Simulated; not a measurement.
## Computed properties of InBAs₂ (ordering on zincblende)

All numbers come from a plane-wave code. Values at 0 K without nuclear motion; no magnetic order is allowed, and the phase may be a hypothetical one.

Structure: InBAs₂ as one 8-atom ordering (Pmn2_1) on the zincblende lattice, at its r2SCAN minimum. The symmetry is Pmn2_1 (No. 31, orthorhombic); a = 3.773 Å, b = 7.847 Å, c = 5.415 Å in the conventional setting, 20.04 Å³ an atom. B is surrounded by 4 As at 2.08–2.22 Å; As is surrounded by 3 B at 2.11–2.22 Å and 1 In at 2.63 Å; In is surrounded by 4 As at 2.57–2.63 Å; As is surrounded by 1 B at 2.08 Å and 3 In at 2.57–2.62 Å.

```
B As In
1.0
     3.77301    0.00000    0.00000
     0.00000    7.84720    0.00000
     0.00000    0.00000    5.41512
B As In
2 4 2
Direct
  0.00000 0.59832 0.01214
  0.50000 0.40168 0.51214
  0.50000 0.58657 0.79565
  0.00000 0.41343 0.29565
  0.50000 0.16581 0.68626
  0.00000 0.83419 0.18626
  0.00000 0.14410 0.00594
  0.50000 0.85590 0.50594
```

Relaxed lattice by functional, symmetry kept:
```tsv
functional	k mesh	a (Å)	b (Å)	c (Å)	volume (Å³/atom)
PBE	6×4×4	3.783	7.938	5.446	20.44
r2SCAN	6×4×4	3.773	7.847	5.415	20.04
```

Gaps on the r2SCAN cell, each the least over its mesh and the special points:
```csv
level,k mesh,gap (eV),kind,edges,least direct gap (eV),rough cost
PBE,8×4×6,none (overlap 0.13),–,–,–,100 core-seconds
PBE+SOC,8×4×6,none (overlap 0.12),–,–,–,7 core-minutes
r2SCAN,8×4×6,0.07,indirect,Y → Γ,0.07,2 core-minutes
HSE06,4×2×4,0.40,indirect,Y → Γ,0.40,8 core-minutes
```
All runs use a smearing of 0.02 eV.
Wave cutoffs: 420 eV, 500 eV (r2SCAN).
Points off the special ones are mesh points or PBE's searched band edges, reused at the other levels. Gaps under 0.1 eV (r2SCAN) can't be told from a closed one: the bands may be in normal order or already inverted, which a gap's size doesn't show.
Costs come from shared machines and give only the order; PBE's includes the band path. The runs had 4 threads of Arm Neoverse V2 (shared host).

The HSE06 gap is indirect, 0.395 eV (Y to Γ), below the direct gap of 0.398 eV at Γ. Least and direct gap differ so little that the kind isn't settled. With PBE+SOC the bands overlap by 0.12 eV (counted from 1, band 92 peaks at Y–Γ (0.50 of the way from Y) and band 93 bottoms out at Γ–Z (0.30 of the way from Γ)): no gap.

Direct and least gap lie within 0.04 eV at some levels, so the kind of gap isn't settled.

Only the levels marked +SOC include spin-orbit coupling.

Where bands overlap the cell is a metal at that level, and these k meshes limit energies, forces and stress. Overlaps of a few tenths of an eV in semilocal functionals can be an artefact that a hybrid or GW lifts.

The meshes of the hybrids are coarse, so their gaps aren't converged to the digits shown.
